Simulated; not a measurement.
BaZn: the change of pressure and formation energy with volume per atom

Plane-wave density functional theory, PAW datasets, Gaussian smearing 0.05 eV: one cell in which all forces lie under 0.002 eV/angstrom; stress (xx yy zz yz xz xy) and pressure positive in compression; site moments are of spin alone; formation energy from the elements run alike, uncorrected. The results are calculated, by an electronic-structure code.

Cell of the first row (space group Pm-3m, No. 221):
```
BaZn
1.0
      4.0175     0.0000     0.0000
      0.0000     4.0175     0.0000
      0.0000     0.0000     4.0175
Ba Zn
1 1
Direct
  0.00000 0.00000 0.00000
  0.50000 0.50000 0.50000
```

Settings of every row: paw set soft_2; functional r2SCAN; spin treatment none; moment partition spheres; spin axis none; wave cutoff 500 eV; k mesh 8x8x8; SCF start atoms; lower state search light; symmetry use detected.

Atom first moment, atom hubbard u: 0 on all atoms.

Limits: no spin-orbit coupling, which can matter with elements this heavy; the cell comes from a prototype or a list of computed structures and needn't be the stable phase.

| row | volume per atom (Å³) | pressure (GPa) | formation energy (eV per atom) | energy above relaxed cell (meV per atom) |
| --- | --- | --- | --- | --- |
| 1 | 32.421 | ? | ? | ? |
| 2 | 33.096 | 0.459 | -0.154 | 0.83 |
| 3 | 33.772 | -0.009 | -0.1549 | 0 |
| 4 | 34.447 | -0.421 | -0.1539 | 1 |
| 5 | 34.746 | -0.591 | -0.1529 | 1.97 |
| 6 | 34.904 | -0.679 | -0.1523 | 2.62 |
| 7 | 35.123 | -0.797 | -0.1512 | 3.65 |
| 8 | 36.136 | -1.296 | -0.1445 | 10.39 |

Question: what pressure and formation energy should row 1 give?

Worked fit of pressure. Take u = (V_r/V)^(2/3) − 1 with V_r = 34.746 Å³ an atom, which is twice the finite (Eulerian) strain; such expansions in the strain, on which the Birch-Murnaghan equation of state is built, carry the rest volume and the bulk modulus. The shown rows have u = 0.03297, 0.01914, 0.00578, 0, -0.00302, -0.00717, -0.02581. Least squares give pressure = −0.5925 + 29.237 × u + 78.49 × u² GPa; a straight line predicts inner rows, each left out in turn, worse (root mean square 0.022 against 0.0032 GPa). The rows lie off it by 0.002, -0.005, 0.000, 0.002, 0.001, 0.001, -0.001 (root mean square 0.0023 GPa). The withheld row has u = 0.04725, so the fit gives −0.5925 + 29.237 × (0.04725) + 78.49 × (0.04725)² = 0.964 GPa.

The calculation gave 1.004 GPa. The fit lies 0.040 GPa (4 % of the value, 1.7 % of the column's range) below it; its largest miss of a shown row is 0.005 GPa. This row lies beyond the range of the fit.

Worked fit of formation energy. Take u = (V_r/V)^(2/3) − 1 with V_r = 34.746 Å³ an atom, which is twice the finite (Eulerian) strain; such expansions in the strain, on which the Birch-Murnaghan equation of state is built, carry the rest volume and the bulk modulus. The shown rows have u = 0.03297, 0.01914, 0.00578, 0, -0.00302, -0.00717, -0.02581. Least squares give formation energy = −0.15292 − 0.1978 × u + 4.988 × u² eV per atom; a straight line predicts inner rows, each left out in turn, worse (root mean square 0.0014 against 3.4e-05 eV per atom). All shown rows lie on it to the printed digit. The withheld row has u = 0.04725, so the fit gives −0.15292 − 0.1978 × (0.04725) + 4.988 × (0.04725)² = -0.1511 eV per atom.

The calculation gave -0.151 eV per atom. The fit lies 0.0001 eV per atom (0.96 % of the column's range) below it, one unit of the last digit. This row lies beyond the range of the fit.

The other values of row 1: energy above relaxed cell 3.88 meV per atom.

Time and hardware: 8 timed runs behind this (r2SCAN single point; inputs of 2 atoms) took 3.2 to 4.2 s of wall time each (median 3.3 s), on 2 threads of Arm Neoverse V2. Launch command: `dft run input.yaml --threads 2 --pin off --max-ram 2662MiB --backend cpu --events-out ev --progress --plain --runs-dir out`. The hosts were shared with other jobs. The program was a development build.
